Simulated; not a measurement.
The calculation used DFT PBE, scalar-relativistic, plane waves, PAW. Settings: cutoff 420 eV, Γ-centred meshes spaced at most about 0.3 Å⁻¹, and about 0.25 Å⁻¹ or finer for metals (2π included), Gaussian smearing. No spin polarisation in the final relaxations.

Temperature and zero-point effects are left out.

Compare these two cells of Be2Se3, each relaxed at this level.

A.

```
CELL_PARAMETERS angstrom
3.66367 2.11522 2.58986
-3.66367 2.11522 2.58986
0.00000 -4.23044 2.58986
ATOMIC_POSITIONS crystal
Be 0.82236 0.82236 0.82236
Be 0.17764 0.17764 0.17764
Se 0.00000 0.50000 0.00000
Se 0.00000 0.00000 0.50000
Se 0.50000 0.00000 0.00000
```

B.

```
CELL_PARAMETERS angstrom
6.88885 0.00000 0.00000
-3.44442 5.96592 0.00000
0.00000 0.00000 2.86800
ATOMIC_POSITIONS crystal
Be 0.33333 0.66667 0.50000
Be 0.66667 0.33333 0.50000
Se 0.50000 0.00000 0.00000
Se 0.00000 0.50000 0.00000
Se 0.50000 0.50000 0.00000
```

Question: Which would you expect to be lower, and how large is the difference?

Answer: A is lower, by 37 meV/atom. A has space group R-3m (No. 166), 24.1 Å³/atom and no gap on its mesh; B has space group P6/mmm (No. 191), 23.6 Å³/atom and no gap. Counting Se atoms around Be (those within 1.25 times the shortest such distance or 1.15 times the sum of covalent radii, 1.27 where that leaves under three), A has Be 3 and B has Be 6. Even the lower one lies +0.11 eV/atom against the reference forms of the elements (uncorrected), so neither is stable at this level. In A, Be has 3 Se at 2.12 Å; around Se lie 2 Be at 2.12 Å. In B, Be is surrounded by 6 Se at 2.45 Å and 2 Be at 2.87 Å; Se has 4 Be at 2.45 Å and 2 Se at 2.87 Å. Both come from invented guesses. A third cell relaxed alike, in P-62m, lies 0.39 eV/atom below the lower of the two.

Weakly bound directions are ill-defined at this level, which has no dispersion term (R-3m), and this can change margins and order among such cells. A magnetic state wasn't ruled out in cells without spin, among them R-3m. Cells relaxed within their symmetry can be saddle points.

Time and hardware: 3 of the runs behind this (PBE cell relaxation; inputs of 5 atoms) took 2.2 to 2.8 min of wall time each, on one thread of AMD EPYC (Zen 3). Launch command: `dft run input.yaml --threads 1 --pin off --max-ram 2560MiB --backend cpu --events-out ev --progress --plain --runs-dir out`. The hosts were shared, and the program was a development build.
